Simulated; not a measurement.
input.yaml

```yaml
crystal:
  lattice:
    - [2.7683314406, 0.0, 0.0]
    - [-1.3841657203, 2.3974453537, 0.0]
    - [0.0, 0.0, 4.348274464]
  atoms:
    - { symbol: Ru, position: [0.3333333333, 0.6666666667, 0.25] }
    - { symbol: Ru, position: [0.6666666667, 0.3333333333, 0.75] }
hamiltonian:
  xc: blyp
  pseudopotentials:
    kind: paw_fr
    paw:
      Ru: "pseudopotentials/Ru.paw"
basis:
  ecutwfc: 420
  fft_grid_basis: typed
kpoints:
  mp_grid: { grid: [13, 13, 7], shift: [0, 0, 0] }
magnetization:
  noncollinear: true
  spin_orbit: true
scf:
  occupations: { method: fermi_dirac, width: 0.1 }
```

and its output:

```
Engine: dft, x86_64-unknown-linux-gnu
Pseudopotentials: kind: paw_fr
Pseudopotential: Ru, paw_fr, valence charge 16, recommended cutoff 420 eV (normal) 
Functional definition: BLYP
  parameter beta = 0.0042
  parameter a = 0.04918
  parameter b = 0.132
  parameter c = 0.2533
  parameter d = 0.349
  exchange = b88_x(beta = beta)
  correlation = lyp_c(a = a, b = b, c = c, d = d)
non-collinear run that drives no moment, with spin-orbit: no starting moment large enough to seed its density (crystal.atoms[].spin), no starting occupations that ask for one, no magnetisation constraint and no magnetic field, so the semilocal B_xc is pinned to zero
Crystal: 2 atoms, lattice volume = 28.859 Å³
Basis set: ecut = 420 eV, 579 PW (Γ), exchange–correlation on 40×40×60 points (8 copies of the dense FFT grid, shifted against one another)
Bands: 40, of which v1, the nominal top of the filled ones, is band 32 counted from 1 (31 counted from 0)
Symmetry: 24 space group operations + 24 with time reversal
Magnetic group: BNS 194.264 (UNI 1494), of the structure as read, at distance tolerance 3.1e-5 Å
k-points: 84 of 1183
Projection manifold: j_resolved (fully-relativistic pseudo-atomic orbitals)
Non-local potential: Ru, projectors of the file, l = 0: 3, l = 1: 4, l = 2: 4, l = 3: 2
PAW form: soft (Blöchl's): semilocal exchange-correlation on the pseudo side does not see the compensation charge
PAW frozen core: Ru, regenerated for the run's functional, and the local potential with it (the file was generated under x = pbe(κ = 0.804, μ = 0.2195149727645171), c = pbe(β = 0.06672455060314922))
PAW one-centre angular grid: Ru, 590 points (default); XC on 96 Gauss nodes
Initial density: superposition of atomic densities (chi_scale 0.1, normalization cell)
Initial wavefunctions: pseudopotential atomic-orbital guess
Functional: x = b88, c = lyp
SCF iter   1: F=—  HF=-11789.148491 eV  |F-HF|=—  |Δ(HF+E_count)|=         —  Δρ=1.08e-1  dr2=3.33e0  dr2_m=0.00e0 (ungated)  ethr=3.10e-3  |M|=0.00e0 ∫|m|=0.00e0 μB  |m|>n=0.0e0 m-floor=0.0e0 τ_xc=0.0e0  β_m=0.30  ⟨swp⟩=7.7  Hψ=8017  notcnv=0
SCF iter   2: F=—  HF=-11788.527837 eV  |F-HF|=—  |Δ(HF+E_count)|=   6.21e-1  Δρ=7.06e-2  dr2=1.42e0  dr2_m=0.00e0 (ungated)  ethr=3.10e-3  |M|=0.00e0 ∫|m|=0.00e0 μB  |m|>n=0.0e0 m-floor=0.0e0 τ_xc=0.0e0  β_m=0.57  ⟨swp⟩=2.7  Hψ=3021  notcnv=0
SCF iter   3: F=—  HF=-11788.094487 eV  |F-HF|=—  |Δ(HF+E_count)|=   4.33e-1  Δρ=9.69e-3  dr2=1.00e-2  dr2_m=0.00e0 (ungated)  ethr=3.10e-3  |M|=0.00e0 ∫|m|=0.00e0 μB  |m|>n=0.0e0 m-floor=0.0e0 τ_xc=0.0e0  β_m=0.77  ⟨swp⟩=3.0  Hψ=3315  notcnv=0
SCF iter   4: F=—  HF=-11788.102718 eV  |F-HF|=—  |Δ(HF+E_count)|=   8.23e-3  Δρ=1.57e-3  dr2=6.91e-4  dr2_m=0.00e0 (ungated)  ethr=3.14e-5  |M|=0.00e0 ∫|m|=0.00e0 μB  |m|>n=0.0e0 m-floor=0.0e0 τ_xc=0.0e0  β_m=0.83  ⟨swp⟩=2.0  Hψ=3244  notcnv=0
SCF iter   5: F=—  HF=-11788.102530 eV  |F-HF|=—  |Δ(HF+E_count)|=   1.89e-4  Δρ=1.18e-4  dr2=1.97e-6  dr2_m=0.00e0 (ungated)  ethr=2.16e-6  |M|=0.00e0 ∫|m|=0.00e0 μB  |m|>n=0.0e0 m-floor=0.0e0 τ_xc=0.0e0  β_m=0.85  ⟨swp⟩=2.2  Hψ=2919  notcnv=0
SCF iter   6: F=—  HF=-11788.102529 eV  |F-HF|=—  |Δ(HF+E_count)|=   7.62e-7  Δρ=2.20e-5  dr2=6.40e-8  dr2_m=0.00e0 (ungated)  ethr=3.13e-10  |M|=0.00e0 ∫|m|=0.00e0 μB  |m|>n=0.0e0 m-floor=0.0e0 τ_xc=0.0e0  β_m=0.81  ⟨swp⟩=3.0  Hψ=4732  notcnv=0
SCF iter   7: F=-11788.102529 eV  HF=-11788.102529 eV  |F-HF|=3.34e-9  |Δ(HF+E_count)|=   2.91e-9  Δρ=6.43e-6  dr2=7.85e-9  dr2_m=0.00e0 (ungated)  ethr=2.00e-10  |M|=0.00e0 ∫|m|=0.00e0 μB  |m|>n=0.0e0 m-floor=0.0e0 τ_xc=0.0e0  ⟨swp⟩=1.0  Hψ=5470  notcnv=0
SCF 1 converged in 7 iterations: F = -11788.102529 eV  dr2 = 7.85e-9
SCF converged after 7 iterations
Magnetization: |M| = 0.0000 μB,  M = (+0.0000, +0.0000, +0.0000) μB
Absolute magnetization: 0.0000 μB (∫|m|)
  site 0: m = (+0.0000, +0.0000, +0.0000) μB, |m| = 0.0000 μB  (R = 1.11 Å)
  site 1: m = (+0.0000, +0.0000, +0.0000) μB, |m| = 0.0000 μB  (R = 1.11 Å)
Free energy (F): -11788.102529 eV
Harris-Foulkes:  -11788.102529 eV  (|F-HF|=3.34e-9)
Internal energy: -11788.035309 eV  (E = F + TS)
E sigma→0 (E₀):  -11788.068919 eV
Entropy (-TS):   -0.067220 eV (-33.610 meV/atom)
Fermi energy:    22.366947 eV
--- Per-component energies (eV) ---
  E_band       = -138.274679
  E_kinetic    = 1026.787923
  E_local      = -2651.427470  (includes V_loc(G=0)·N_el)
  E_nonlocal   = 686.081044
  E_hartree    = 854.880185
  E_xc         = -373.483317
  E_vxc        = -468.046050  (∫ρ·V_xc dr)
  E_paw        = -6958.843139  (= ΣΔE_a)
  E_vpaw       = -441.434361  (= ΣTr[D̂ρ^β])
  E_aug_tail   = -0.000421  (compensation charges beyond the density's cutoff)
  E_ewald      = -4372.206634
  E_core_change = 0.176520  (= ΣΔE_core)
  E_smearing   = -0.067220  (= −TS)
  E_closure    = -0.000000  (closes the sum)
  Σ components = -11788.102529   (vs F -11788.102529, Δ=0.00e0)
```

A run of the calculation behind this (2 atoms in its input) took 3.8 s of wall time on 4 threads (processor not recorded). The program was a development build.
